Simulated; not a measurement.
# CuO (P4_2/mmc): notebook

Aim: see how the results for CuO move with the level of theory and the settings. Levels: PBE, PBEsol, LDA. Tasks: relaxation of cell and atoms.

Program: an electronic-structure code. These are calculated values, not measurements. Logs are shortened: lines on timing, memory, paths and dates and some standing lists are left out, and cuts for length are marked.

## (1) Starting point

It takes space group P4_2/mmc (No. 131, tetragonal). Conventional cell: a = 3.422 Å, b = 3.422 Å, c = 4.260 Å, α = 90.00°, β = 90.00°, γ = 90.00°. Cu (site symmetry mmm) has 4 O at 2.02 Å as nearest neighbours. Around O (site symmetry -4m2) lie 4 Cu at 2.02 Å and 2 O at 2.13 Å.

Measurements of this composition are mostly on another form, of space group No. 15.

## (2) Relaxation of cell and atoms, PBE

The input, input.yaml:

```yaml
crystal:
  lattice:
    - [3.42205097, 0.0, 0.0]
    - [0.0, 3.42205097, 0.0]
    - [0.0, 0.0, 4.26046148]
  atoms:
    - { symbol: Cu, position: [0.0, 0.5, 0.0] }
    - { symbol: Cu, position: [0.5, 0.0, 0.5] }
    - { symbol: O, position: [0.0, 0.0, 0.25] }
    - { symbol: O, position: [0.0, 0.0, 0.75] }
kpoints:
  mp_grid: { grid: [6, 6, 5] }
scf:
  occupations: { method: fermi_dirac, width: 0.05 }
hamiltonian:
  xc: pbe
  pseudopotentials: { kind: all_electron, lapw: { basis_error: 0.002 } }
output:
  forces: true
  stress: true
relax:
  f_tol: 0.005
  max_steps: 60
  cell: {}
```

Potentials or basis: all-electron LAPW, scalar-relativistic.

Command:

```bash
$ dft run input.yaml --threads 2 --pin off --max-ram 6144MiB --backend cpu --events-out ev --progress --plain --runs-dir out
```

Standard output:

```text
Warning: RAYON_NUM_THREADS=2 ignored (pool sized by the plan → 2); use --threads N
The last accepted step is kept in <dir> (removed where the run ends without a failure and the disk answers)
LAPW: plane waves up to 10.303 Å⁻¹, error target 2.0e-3 eV per atom; small_component_spin mean_spin; O in spheres of 0.876 Å, 8 of its electrons in bands, Dirac shells []; Cu in spheres of 1.079 Å, 19 of its electrons in bands, Dirac shells [] (how accurate: hamiltonian.pseudopotentials.lapw.basis_error, Limitations)
Engine: dft, aarch64-unknown-linux-gnu
Pseudopotentials: kind: all_electron
Pseudopotential: Cu, LAPW, valence charge 19, lapw/all_electron/scalar/gaussian/Cu, Koelling and Harmon's equation, gaussian nucleus
Pseudopotential: O, LAPW, valence charge 8, lapw/all_electron/scalar/gaussian/O, Koelling and Harmon's equation, gaussian nucleus
Functional definition: PBE
  parameter kappa = 0.804
  parameter beta = 0.06672455060314922
  exchange = pbe_x(kappa = kappa, mu = beta*pi^2/3)
  correlation = pbe_c(beta = beta)
Crystal: 4 atoms, lattice volume = 49.892 Å³
Basis set: ecut = 404.47333874763143 eV, 909 PW (Γ), exchange–correlation at level 2
Bands: 33, of which v1, the nominal top of the filled ones, is band 27 counted from 1 (26 counted from 0)
Symmetry: 16 space group operations
Space group: P42/mmc (ITA 131), of the structure as read, at distance tolerance 3.7e-5 Å
k-points: 30 of 180
Non-local potential: Cu, projectors of the file, none
Non-local potential: O, projectors of the file, none
Initial density: superposition of atomic densities (chi_scale 0.1, normalization cell, long waves kept (reshape's long-wave potential 0.01 eV rms))
Initial wavefunctions: plane waves of lowest kinetic energy (no species holds an atomic orbital)
Functional: x = pbe(κ = 0.804, μ = 0.2195149727645171), c = pbe(β = 0.06672455060314922)
iter 1 solved again at ethr=3.07e-2 eV; its pass at ethr=1.00e-1 eV (dr2=1.66e1 eV) is discarded
SCF iter   1: F=—  HF=-94168.011977 eV  |F-HF|=—  |Δ(HF+E_count)|=         —  Δρ=1.62e-1  dr2=1.66e1  ethr=3.07e-2  ⟨swp⟩=2.0  Hψ=6143  notcnv=0
preconditioner: auto → LDOS  [metal: Δε(μ)=0.046 eV  Ē_g=10.679 eV  σ=0.050 eV  W_gap=0.23  n_scr=18 (ndim 8)  ℏωp=30.7 eV  f_vac=0.095  D(μ)=2.37/eV (n_scr^D=18)  β→1.0]
iter 2 solved again at ethr=6.99e-4 eV; its pass at ethr=3.07e-2 eV (dr2=3.78e-1 eV) is discarded
SCF iter   2: F=—  HF=-94161.871498 eV  |F-HF|=—  |Δ(HF+E_count)|=    6.14e0  Δρ=3.13e-2  dr2=3.77e-1  ethr=6.99e-4  ⟨swp⟩=2.0  Hψ=5156  notcnv=0
SCF iter   3: F=—  HF=-94162.063183 eV  |F-HF|=—  |Δ(HF+E_count)|=   1.92e-1  Δρ=2.50e-2  dr2=3.39e-1  ethr=6.98e-4  ⟨swp⟩=3.0  Hψ=3573  notcnv=0
SCF iter   4: F=—  HF=-94161.338238 eV  |F-HF|=—  |Δ(HF+E_count)|=   7.25e-1  Δρ=1.06e-2  dr2=5.89e-2  ethr=6.27e-4  ⟨swp⟩=2.0  Hψ=3031  notcnv=0
SCF iter   5: F=—  HF=-94161.218038 eV  |F-HF|=—  |Δ(HF+E_count)|=         —  Δρ=2.36e-3  dr2=3.11e-3  ethr=1.09e-4  ⟨swp⟩=2.4  Hψ=2990  notcnv=0
the basis was enlarged: its passes take 383.6 KiB over the memory plan, 2 of 2 planned eigensolver slots
SCF iter   6: F=—  HF=-94161.211688 eV  |F-HF|=—  |Δ(HF+E_count)|=   6.35e-3  Δρ=5.17e-4  dr2=1.38e-4  ethr=5.76e-6  ⟨swp⟩=3.0  Hψ=2919  notcnv=0
SCF iter   7: F=—  HF=-94161.211524 eV  |F-HF|=—  |Δ(HF+E_count)|=   1.64e-4  Δρ=8.69e-5  dr2=4.25e-6  ethr=2.55e-7  ⟨swp⟩=2.1  Hψ=2862  notcnv=0
SCF iter   8: F=—  HF=-94161.211523 eV  |F-HF|=—  |Δ(HF+E_count)|=   1.14e-6  Δρ=1.52e-5  dr2=1.15e-7  ethr=7.87e-9  ⟨swp⟩=2.2  Hψ=2866  notcnv=0
SCF iter   9: F=-94161.211523 eV  HF=-94161.211523 eV  |F-HF|=3.33e-9  |Δ(HF+E_count)|=   6.42e-8  Δρ=2.00e-6  dr2=2.14e-9  ethr=2.13e-10  ⟨swp⟩=2.0  Hψ=2859  notcnv=0
SCF 1 converged in 9 iterations: F = -94161.211523 eV  dr2 = 2.14e-9
relax step   1: F+E_penalty+E_count = -94161.21152255 eV  Δ(F+E_penalty+E_count) = +0.000e0 eV  max|allowed force component| = 4.770e-18 eV/Å  Δτ_max = 0.0000 Å  P = -2.823 GPa  Ω = 49.892 Å³  (9 SCF iters, accepted)
Crystal: 4 atoms, lattice volume = 49.435 Å³
Basis set: ecut = 406.9632336403416 eV, 909 PW (Γ), exchange–correlation at level 2
Initial density: handed on by an earlier stage of this run
Initial wavefunctions: those handed on with the density
iter 1 solved again at ethr=1.69e-4 eV; its pass at ethr=1.00e-1 eV (dr2=9.13e-2 eV) is discarded
SCF iter   1: F=—  HF=-94161.789201 eV  |F-HF|=—  |Δ(HF+E_count)|=         —  Δρ=1.28e-2  dr2=9.18e-2  ethr=1.69e-4  ⟨swp⟩=3.0  Hψ=5573  notcnv=0
[... 73 lines left out ...]
preconditioner: auto → LDOS  [metal: Δε(μ)=0.085 eV  Ē_g=11.984 eV  σ=0.050 eV  W_gap=0.40  n_scr=16 (ndim 8)  ℏωp=32.3 eV  f_vac=0.081  D(μ)=2.16/eV (n_scr^D=16)  β→1.0]
iter 2 solved again at ethr=1.90e-10 eV; its pass at ethr=5.90e-9 eV (dr2=1.02e-7 eV) is discarded
SCF iter   2: F=—  HF=-94162.702816 eV  |F-HF|=—  |Δ(HF+E_count)|=   2.35e-4  Δρ=2.10e-5  dr2=1.02e-7  ethr=1.90e-10  ⟨swp⟩=2.0  Hψ=5403  notcnv=0
SCF iter   3: F=—  HF=-94162.702816 eV  |F-HF|=—  |Δ(HF+E_count)|=   1.95e-7  Δρ=1.33e-5  dr2=7.86e-8  ethr=1.90e-10  ⟨swp⟩=3.0  Hψ=3382  notcnv=0
SCF iter   4: F=-94162.702816 eV  HF=-94162.702816 eV  |F-HF|=5.44e-8  |Δ(HF+E_count)|=   5.90e-8  Δρ=5.19e-6  dr2=1.22e-8  ethr=1.46e-10  ⟨swp⟩=2.6  Hψ=2888  notcnv=0
SCF 8 converged in 4 iterations: F = -94162.702816 eV  dr2 = 1.22e-8
relax step   8: F+E_penalty+E_count = -94162.70281627 eV  Δ(F+E_penalty+E_count) = -1.375e-2 eV  max|allowed force component| = 2.082e-17 eV/Å  Δτ_max = 0.0000 Å  P = -0.040 GPa  Ω = 44.864 Å³  stress off target by 4.00e-1 GPa  SCF on the basis re-selected at this cell (its energy is not comparable with the rows above)  (4 SCF iters)
basis re-selected at this cell: Δ(F+E_penalty+E_count) = -1.375e-2 eV, ΔP = -0.035 GPa vs the last step (what re-selecting the basis moved, after the strain that the cell walked since its last selection, with what the two solves' SCF thresholds leave and, on support functions, any second-order correction that the steps lacked; it is no measure of the basis error at this ecutwfc). The dense FFT grid was sized anew with the basis: this SCF ran on 24×24×36 points, the steps before it on 24×24×30, so part of this shift can come from that change (see relax.cell in the input reference). This SCF's stress stands 4.00e-1 GPa from its target on what of the cell is left free (relax.cell.stress_tol is 5.00e-2 GPa) and its largest allowed force component is 2.08e-17 eV/Å (relax.f_tol is 5.00e-3 eV/Å): not within both, so this SCF does not close the relaxation
Crystal: 4 atoms, lattice volume = 44.802 Å³
Basis set: ecut = 434.55384980134517 eV, 881 PW (Γ), exchange–correlation at level 2
iter 1 solved again at ethr=1.29e-8 eV; its pass at ethr=1.00e-1 eV (dr2=6.99e-6 eV) is discarded
SCF iter   1: F=—  HF=-94162.703130 eV  |F-HF|=—  |Δ(HF+E_count)|=         —  Δρ=1.83e-4  dr2=1.14e-5  ethr=1.29e-8  ⟨swp⟩=5.1  Hψ=6435  notcnv=0
preconditioner: auto → LDOS  [metal: Δε(μ)=0.075 eV  Ē_g=11.992 eV  σ=0.050 eV  W_gap=0.35  n_scr=16 (ndim 8)  ℏωp=32.3 eV  f_vac=0.079  D(μ)=2.21/eV (n_scr^D=16)  β→1.0]
SCF iter   2: F=—  HF=-94162.703127 eV  |F-HF|=—  |Δ(HF+E_count)|=   2.88e-6  Δρ=5.38e-5  dr2=7.51e-7  ethr=1.29e-8  ⟨swp⟩=3.0  Hψ=3100  notcnv=0
SCF iter   3: F=—  HF=-94162.703126 eV  |F-HF|=—  |Δ(HF+E_count)|=   2.06e-7  Δρ=1.68e-5  dr2=1.24e-7  ethr=1.39e-9  ⟨swp⟩=2.1  Hψ=2863  notcnv=0
SCF iter   4: F=—  HF=-94162.703126 eV  |F-HF|=—  |Δ(HF+E_count)|=   4.89e-8  Δρ=1.25e-5  dr2=9.21e-8  ethr=2.30e-10  ⟨swp⟩=3.0  Hψ=3075  notcnv=0
iter 5 solved again at ethr=9.85e-12 eV; its pass at ethr=1.70e-10 eV (dr2=5.32e-9 eV) is discarded
SCF iter   5: F=-94162.703126 eV  HF=-94162.703126 eV  |F-HF|=8.08e-9  |Δ(HF+E_count)|=   9.21e-8  Δρ=3.51e-6  dr2=5.31e-9  ethr=9.85e-12  ⟨swp⟩=2.0  Hψ=4882  notcnv=0
SCF 9 converged in 5 iterations: F = -94162.703126 eV  dr2 = 5.31e-9
relax step   9: F+E_penalty+E_count = -94162.70312631 eV  Δ(F+E_penalty+E_count) = -3.100e-4 eV  max|allowed force component| = 2.958e-31 eV/Å  Δτ_max = 0.0000 Å  P = -0.009 GPa  Ω = 44.802 Å³  (5 SCF iters, accepted)
Basis set: ecut = 434.55384980134517 eV, 889 PW (Γ), exchange–correlation at level 2
iter 1 solved again at ethr=2.36e-11 eV; its pass at ethr=1.00e-1 eV (dr2=1.28e-8 eV) is discarded
SCF iter   1: F=—  HF=-94162.703114 eV  |F-HF|=—  |Δ(HF+E_count)|=         —  Δρ=2.30e-5  dr2=1.07e-8  ethr=2.36e-11  ⟨swp⟩=4.9  Hψ=6372  notcnv=0  reapply=12
preconditioner: auto → LDOS  [metal: Δε(μ)=0.076 eV  Ē_g=11.992 eV  σ=0.050 eV  W_gap=0.36  n_scr=16 (ndim 8)  ℏωp=32.3 eV  f_vac=0.080  D(μ)=2.21/eV (n_scr^D=16)  β→1.0]
iter 2 solved again at ethr=1.88e-12 eV; its pass at ethr=1.98e-11 eV (dr2=1.01e-9 eV) is discarded
SCF iter   2: F=-94162.703119 eV  HF=-94162.703119 eV  |F-HF|=2.82e-9  |Δ(HF+E_count)|=   4.54e-6  Δρ=1.37e-6  dr2=1.01e-9  ethr=7.49e-12 (applied; sched 1.88e-12)  ⟨swp⟩=2.0  Hψ=5228  notcnv=0
SCF 10 converged in 2 iterations: F = -94162.703119 eV  dr2 = 1.01e-9
relax step  10: F+E_penalty+E_count = -94162.70311858 eV  Δ(F+E_penalty+E_count) = +7.737e-6 eV  max|allowed force component| = 3.816e-17 eV/Å  Δτ_max = 0.0000 Å  P = -0.010 GPa  Ω = 44.802 Å³  stress off target by 2.57e-2 GPa  SCF on the basis re-selected at this cell (its energy is not comparable with the rows above)  (2 SCF iters)
basis re-selected at this cell: Δ(F+E_penalty+E_count) = +7.737e-6 eV, ΔP = -0.000 GPa vs the last step (what re-selecting the basis moved, after the strain that the cell walked since its last selection, with what the two solves' SCF thresholds leave and, on support functions, any second-order correction that the steps lacked; it is no measure of the basis error at this ecutwfc). This SCF's stress stands 2.57e-2 GPa from its target on what of the cell is left free (relax.cell.stress_tol is 5.00e-2 GPa) and its largest allowed force component is 3.82e-17 eV/Å (relax.f_tol is 5.00e-3 eV/Å): within both
SCF converged after 2 iterations
Free energy (F): -94162.703119 eV
Harris-Foulkes:  -94162.703119 eV  (|F-HF|=2.82e-9)
Internal energy: -94162.684896 eV  (E = F + TS)
E sigma→0 (E₀):  -94162.694007 eV
Entropy (-TS):   -0.018223 eV (-4.556 meV/atom)
Fermi energy:    10.625701 eV
--- Per-component energies (eV) ---
  E_band       = -2921.784031
  E_kinetic    = 95703.879379
  E_xc         = -4142.858905
  E_electrostatic = -185723.705369  (all electrons and nuclei)
  E_smearing   = -0.018223  (= −TS)
  E_closure    = 0.000000  (closes the sum)
  E_atoms      = -94142.871920  (free atoms, spherical and without spin; not in F)
  Σ components = -94162.703119   (vs F -94162.703119, Δ=0.00e0)
  Basis errors (estimates in eV, not in F): energy 9.2e-4 per atom: plane waves 8.3e-4 (5.1e-4 summed), levels above the bands 9.6e-93, relativity 8.7e-8, radial functions 8.5e-5, core shells 1.9e-8; eigenvalues (radial functions only) 7.2e-6; not estimated: angular momenta, meshes, grids; target (lapw.basis_error) 2.0e-3; muffin-tin radii O 0.845 Å, Cu 1.041 Å
--- Forces (eV/Å), atoms counted from 1 ---
  atom   1  Cu    -0.00000000     0.00000000     0.00000000
  atom   2  Cu     0.00000000     0.00000000     0.00000000
  atom   3  O      0.00000000     0.00000000     0.00000000
  atom   4  O      0.00000000     0.00000000    -0.00000000
  max |Σ_I F_I| component: 4.16e-17 eV/Å
--- Stress (GPa, compression-positive) ---
       -0.025654       0.000000       0.000000
        0.000000      -0.025654       0.000000
        0.000000       0.000000       0.022776
  P = ⅓ Tr σ = -0.0095 GPa (-0.095 kbar)
--- Relaxed structure (8 steps of the walk, 8 accepted, 2 SCFs on fresh bases) ---
  F+E_penalty+E_count = -94162.70311858 eV   max|allowed force component| = 3.816e-17 eV/Å   (the final SCF, on the basis selected at the relaxed cell)
  cell:  # Å, volume = 44.8022 Å³
    - [2.9496011282463406, 7.63659517873859e-34, 0.0]
    - [4.755388939141247e-35, 2.9496011282463406, 0.0]
    - [0.0, 0.0, 5.149587674861521]
  atoms:
    - { symbol: Cu, position: [-4.5870390303217775e-34, 0.5, -8.26398899769636e-35] }
    - { symbol: Cu, position: [0.5, 4.8145772712219954e-35, 0.5] }
    - { symbol: O, position: [2.2984659986587195e-34, 2.0885152546396785e-35, 0.25] }
    - { symbol: O, position: [2.2984659986587195e-34, 2.0885152546396785e-35, 0.75] }
```

Run time: 67 s. Hardware: 2 threads of Arm Neoverse V1, shared host; peak memory 0.42 GiB.

Results:

```
Free energy                            : -94162.7031 eV
Relaxed volume                         : 11.20 Å³/atom
Relaxed cell                           : a = 2.950 Å, b = 2.950 Å, c = 5.150 Å, α = 90.00°, β = 90.00°, γ = 90.00°
Space group after relaxing (to 0.05 Å) : P4_2/mmc (No. 131)
Energy gained by relaxing              : 372.9 meV/atom
Ionic steps                            : 10
Pressure after relaxing                : 0.0 GPa
```

Step by step:
| step | energy change (eV) | largest force (eV/Å) | volume (Å³) |
| --- | --- | --- | --- |
| 1 | 0.0000 | 0.0000 | 49.89 |
| 2 | -0.5444 | 0.0000 | 49.43 |
| 3 | -1.0917 | 0.0000 | 46.49 |
| 4 | -1.3532 | 0.0000 | 45.92 |
| 5 | -1.4710 | 0.0000 | 44.66 |
| 6 | -1.4775 | 0.0000 | 44.85 |
| 7 | -1.4775 | 0.0000 | 44.86 |
| 8 | -1.4913 | 0.0000 | 44.86 |
| 9 | -1.4916 | 0.0000 | 44.80 |
| 10 | -1.4916 | 0.0000 | 44.80 |

Final structure:
```
CELL_PARAMETERS angstrom
2.94960 0.00000 0.00000
0.00000 2.94960 0.00000
0.00000 0.00000 5.14959
ATOMIC_POSITIONS crystal
Cu 0.00000 0.50000 0.00000
Cu 0.50000 0.00000 0.50000
O 0.00000 0.00000 0.25000
O 0.00000 0.00000 0.75000
```

Caveat: the k mesh is thin for a metal, which can move the energy by tens of meV per atom; the run has no spin polarisation.

## (3) Relaxation of cell and atoms, PBEsol

Edit input.yaml of step 2 so:

```diff
@@ -15,3 +15,3 @@
 hamiltonian:
-  xc: pbe
+  xc: pbesol
   pseudopotentials: { kind: all_electron, lapw: { basis_error: 0.002 } }
```

Potentials or basis: all-electron LAPW, scalar-relativistic.

Command:

```bash
$ dft run input.yaml --threads 2 --pin off --max-ram 6144MiB --backend cpu --events-out ev --progress --plain --runs-dir out
```

It took 67 s on 2 threads of Arm Neoverse V1, shared host; peak memory 0.42 GiB.

It converged, with:

```yaml
Free_energy: -94076.7266 eV
Relaxed_volume: 10.67 Å³/atom
Relaxed_cell: a = 2.895 Å, b = 2.895 Å, c = 5.091 Å, α = 90.00°, β = 90.00°, γ = 90.00°
Space_group_after_relaxing_to_0.05_Å: P4_2/mmc (No. 131)
Energy_gained_by_relaxing: 413.7 meV/atom
Ionic_steps: 10
Pressure_after_relaxing: 0.0 GPa
```

Step by step:
```csv
step,energy change (eV),largest force (eV/Å),volume (Å³)
1,0.0000,0.0000,49.89
2,-0.6761,0.0000,48.41
3,-1.2159,0.0000,44.72
4,-1.4943,0.0000,44.18
5,-1.6321,0.0000,42.87
6,-1.6396,0.0000,42.71
7,-1.6396,0.0000,42.73
8,-1.6545,0.0000,42.73
9,-1.6549,0.0000,42.66
10,-1.6548,0.0000,42.66
```

Final structure:
```cif
data_structure
_symmetry_space_group_name_H-M 'P 1'
_symmetry_Int_Tables_number 1
_cell_length_a 2.8948
_cell_length_b 2.8948
_cell_length_c 5.0911
_cell_angle_alpha 90.000
_cell_angle_beta 90.000
_cell_angle_gamma 90.000
_cell_volume 42.66
loop_
_atom_site_label
_atom_site_type_symbol
_atom_site_fract_x
_atom_site_fract_y
_atom_site_fract_z
_atom_site_occupancy
Cu1 Cu 0.00000 0.50000 0.00000 1
Cu2 Cu 0.50000 0.00000 0.50000 1
O1 O 0.00000 0.00000 0.25000 1
O2 O 0.00000 0.00000 0.75000 1
```

Caveat: the k mesh is thin for a metal, which can move the energy by tens of meV per atom; the run has no spin polarisation.

(Part 1 of 2 ends here.)
